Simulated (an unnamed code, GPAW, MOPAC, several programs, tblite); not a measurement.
## What each method gives for AlN (honeycomb monolayer)

AlN (honeycomb monolayer), relaxed with r2SCAN in the unnamed code, was computed with several methods. The sheet's in-plane cell has a = 3.104 Å, b = 3.104 Å (γ = 120.0°), and its outermost atoms lie 0.00 Å apart along the normal. Around Al lie 3 N at 1.79 Å; around N lie 3 Al at 1.79 Å. Note: simulated data, non-magnetic, for a generated structure that need not be the stable one.

```
CELL_PARAMETERS angstrom
3.10424 0.00000 0.00000
-1.55212 2.68835 0.00000
0.00000 0.00000 24.60000
ATOMIC_POSITIONS crystal
Al 0.33333 0.66667 0.33333
N 0.66667 0.33333 0.33333
```
Periodic in the plane only; c spans the vacuum.

Gaps and times are for a single point on this cell. Times are rough, from shared hosts (Arm Neoverse V1), and each method has its own mesh and cell size. PM6 (MOPAC), PM7 (MOPAC), GFN1-xTB (tblite), GFN2-xTB (tblite) treat a cluster of cells at its zone centre, which samples few k points: where these miss a band edge, the gap comes out too large for that reason alone. Gaps from k meshes are read at a limited set of points (mesh, symmetry points, PBE's band edges), so each method's own least gap may be somewhat smaller. xTB and the PM methods were fitted mostly to molecules, and can miss a solid's gap by electronvolts. Minimal bases can be far off for gaps. GLLB-SC's gap includes the derivative discontinuity. d marks a direct gap, i an indirect one (no mark: not told apart), a dash a value that wasn't computed or didn't pass its checks.

```tsv
method	kind	gap (eV)	atoms computed	processor time
PM6 (MOPAC)	semi-empirical	10.98	32	-
GFN1-xTB (tblite)	tight binding	1.61	32	-
GFN2-xTB (tblite)	tight binding	1.46	32	-
PM7 (MOPAC)	semi-empirical	12.42	32	-
light PBE (260 eV and a coarse mesh)	light plane-wave	2.90 i	2	1.5 s
PBE/single zeta (GPAW)	small basis	3.97 i	2	-
PBE	semilocal	2.97 i	2	5.2 s
GLLB-SC (GPAW)	model potential	6.00	2	-
r2SCAN	semilocal	3.47 i	2	13 s
```

Against r2SCAN (3.47 eV) and with closed or daggered gaps left aside, the nearest gap at the points sampled is that of PBE (-0.50 eV) and the farthest that of PM7 (MOPAC) (+8.95 eV). r2SCAN is only a yardstick of convenience: semilocal gaps usually lie below measured ones, which GLLB-SC and hybrids aim to mend.
